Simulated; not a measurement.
# CaSi2: the cost of one run

Method: DFT PBE, scalar-relativistic, plane waves, PAW.

## Step 1: The structure to begin with

The structure is trigonal, space group R-3m (No. 166). Conventional cell: a = 3.838 Å, b = 3.838 Å, c = 15.836 Å, α = 90.00°, β = 90.00°, γ = 120.00°. Ca (site symmetry -3m) is surrounded by 8 Si at 3.10 to 3.12 Å. Around Si (site symmetry 3m) lie 3 Si at 2.41 Å and 4 Ca at 3.10 to 3.12 Å.

Coordinates:

```
CELL_PARAMETERS angstrom
1.91913 1.10801 5.27851
-1.91913 1.10801 5.27851
0.00000 -2.21602 5.27851
ATOMIC_POSITIONS crystal
Ca 0.00000 0.00000 0.00000
Si 0.80316 0.80316 0.80316
Si 0.19684 0.19684 0.19684
```

This is candidate A: structure listed in a database for this formula (R-3m, No. 166).

(A quick probe on a coarse mesh, which set the mesh and smearing, is not shown.)

## Step 3: The relaxation (candidate A)

Contents of input.yaml:

```yaml
crystal:
  lattice:
    - [1.9191307342, 1.108010646, 5.2785132902]
    - [-1.9191307342, 1.108010646, 5.2785132902]
    - [0.0, -2.216021292, 5.2785132902]
  atoms:
    - { symbol: Ca, position: [0.0, 0.0, 0.0] }
    - { symbol: Si, position: [0.80316045, 0.80316045, 0.80316045] }
    - { symbol: Si, position: [0.19683955, 0.19683955, 0.19683955] }
basis:
  ecutwfc: 420
kpoints:
  mp_grid: { grid: [12, 12, 12] }
hamiltonian:
  xc: pbe
scf:
  occupations: { method: gaussian, width: 0.1 }
output:
  forces: true
  stress: true
  eigenvalues: true
relax:
  adjacent_minimum: "off"
  f_tol: 0.01
  max_steps: 80
  cell: { stress_tol: 0.05 }
```

Run with:

```bash
$ dft run input.yaml --threads 1 --pin off --max-ram 2560MiB --backend cpu --events-out ev --progress --plain --runs-dir out
```

**Question.** How long does this run take on 1 thread of Intel Xeon 6975P-C (Granite Rapids), shared host, and how much memory does it need?

About 19 s, with a peak of 0.51 GiB.
